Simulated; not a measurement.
The elements of this relaxed trial crystal are hidden behind letters.

```
lattice vectors (Å)
   6.5151    0.0000    0.0000
   0.0000    6.5151    0.0000
   0.0000    0.0000    6.5151
fractional positions
X 0.2587 0.7413 0.2587
X 0.2587 0.2587 0.7413
X 0.7413 0.7413 0.7413
X 0.7413 0.2587 0.2587
Z 0.5000 0.0000 0.0000
Z 0.0000 0.0000 0.5000
Z 0.0000 0.5000 0.0000
Q 0.5000 0.5000 0.5000
```

These are results of DFT PBE, scalar-relativistic, plane waves, PAW, not measurements. The final run on the 8-atom cell used 420 eV, a Γ-centred 6×6×6 mesh, 0.02 eV smearing and no spin polarisation.

| Item | Value |
| --- | --- |
| Space group | P-43m (No. 215) |
| Conventional cell | a = 6.515 Å |
| Volume per atom | 34.57 Å³ |
| Density | 5.47 g/cm³ |
| Energy over the elements | −0.497 eV/atom |
| Gap on the 6×6×6 mesh of the 8-atom cell | 0.48 eV |

Energies are uncorrected and count from the elements' standard states at the same level.

Problem. X is a d-block element of period 5, Z is a p-block element of period 5 and Q is a p-block element of period 4. Which elements are they?

Solution. X = Cd, Z = Te, Q = Se, so the formula is Cd4Te3Se. Density times volume gives a mean mass of 5.47 × 34.57/1.6605 = 113.9 u per atom, and this set has 113.9 u. Cd has 1 Se at 2.72 Å and 3 Te at 2.86 Å; around Te lie 4 Cd at 2.86 Å; Se is surrounded by 4 Cd at 2.72 Å. Other sets within the hints have nearly the same mass, so mass alone doesn't settle it; this one was computed.

Spin–orbit coupling, which can matter for Te, is left out. Kohn–Sham gaps at this level usually fall short of measured ones. The missing spin–orbit coupling can work the other way here. A later test with randomly moved atoms came back to the same energy, though modes that don't fit the test's cell weren't probed.

Wall-clock times with 8 atoms in the input, where recorded: PBE single point, 2.1 s; PBE cell relaxation, 11 s. They ran on 4 threads of Intel Xeon 6975P-C (Granite Rapids). Launch command: `dft run input.yaml --threads 4 --pin off --max-ram 8192MiB --backend cpu --events-out ev --progress --plain --runs-dir out`. The times give a sense of scale, and aren't a controlled comparison. The hosts were shared, so the times are rough. The program was a development build.
